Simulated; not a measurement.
## Guessed and relaxed cells of Al2BAs3

The cell of Al2BAs3 is invented: random cell by space group and Wyckoff sites (P6/mmm, No. 191). Lengths were set from tabulated atomic sizes, so they are only a guess.

start:

Space group P6/mmm (No. 191). a = 4.337 Å, b = 4.337 Å, c = 7.484 Å, α = 90.00°, β = 90.00°, γ = 120.00°
```tsv
atom	site	symmetry	x	y	z
Al	2e	6mm	0.0000	0.0000	0.7437
B	1a	6/mmm	0.0000	0.0000	0.0000
As	2c	-6m2	0.3333	0.6667	0.0000
As	1b	6/mmm	0.0000	0.0000	0.5000
```

Method: DFT PBE, scalar-relativistic, plane waves, PAW. Cutoff 420 eV, Gaussian smearing, Γ-centred meshes. Cell and atoms relax first on a coarse mesh and then on a finer one. In between, the cell is made exact in the group found at 0.06 Å. In metals the finer mesh still leaves noise of several meV/atom or more. The steps can't lower the symmetry of their start. No spin polarisation.

end:

Space group P6/mmm (No. 191). a = 4.664 Å, b = 4.664 Å, c = 8.428 Å, α = 90.00°, β = 90.00°, γ = 120.00°
```tsv
atom	site	symmetry	x	y	z
Al	2e	6mm	0.0000	0.0000	0.7636
B	1a	6/mmm	0.0000	0.0000	0.0000
As	2c	-6m2	0.3333	0.6667	0.0000
As	1b	6/mmm	0.0000	0.0000	0.5000
```

The symmetry stays P6/mmm (No. 191). The volume per atom grows by 30.2 %, from 20.3 to 26.5 Å³. The shortest distance goes from 1.82 Å (Al–As) to 1.99 Å (Al–B). The energy falls by about 0.73 eV/atom (the start's value is from the coarse mesh).

For Al2BAs3, the volume per atom is 26.5 Å³ and the density is 3.0 g/cm³. The energy over the elements is +0.95 eV/atom and the gap on the 12×12×6 mesh of the 6-atom cell is 0 eV (a metal).

The zero of energy is the elements' standard structures at the same level; no fitted shifts are applied. The separate elements lie lower, so it is unstable against them.

The last run used Gaussian smearing of 0.10 eV. Weakly bound directions are ill-defined at this level, which has no dispersion term. The reference form of As is held partly by dispersion forces, which this level lacks. A structure relaxed within its symmetry needn't be a true minimum. In all, the 3 runs took 6.3 min on 1 thread of AMD EPYC (Zen 3), on a shared host. Another cell of Al2BAs3 relaxed alike, in P4mm, lies 0.76 eV/atom lower, so this cell isn't the stable form at this level.
